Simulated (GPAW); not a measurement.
PrS:

```
CELL_PARAMETERS angstrom
0.00000 2.87000 2.87000
2.87000 0.00000 2.87000
2.87000 2.87000 0.00000
ATOMIC_POSITIONS crystal
Pr 0.50000 0.50000 0.50000
S 0.00000 0.00000 0.00000
```

The cell comes from a database or a generator and needn't be the stable form of this composition.

Program: GPAW 26.7.0. Alike in all runs: task single point; potentials or basis GPAW PAW data sets (gpaw-data 1.2.1), pw; spin collinear, ferromagnetic start; cell as given; k mesh 6 × 6 × 6; cutoff (eV) 800; smearing gaussian 0.05 eV.

Q: Order these runs on this cell by their pressure, lowest first.
A. level PBE+U; U Pr f U = 4 eV; fixed moment (μB) 4.0
B. level r2SCAN+U; U Pr f U = 3 eV; fixed moment (μB) 2.0
C. level r2SCAN+U; U Pr f U = 7 eV; fixed moment (μB) 4.0

A: B (3.7 GPa), A (8.4 GPa), C (11.8 GPa).

Caveats: one-centre terms of the f shell are cut off; the magnetic or orbital state may not be the lowest; the total moment is fixed, so each spin has its own Fermi level; the PAW data sets were made with another functional, which shifts forces and pressure a little (some runs).

Wall time of the runs with 2 atoms in the input: PBE+U single point, 53 s; r2SCAN+U single point (2 runs), 2 to 2.8 min each. They ran on one thread of Intel Xeon Platinum 8488C (Sapphire Rapids). Each time covers all that its run computed. The hosts were shared with other jobs.
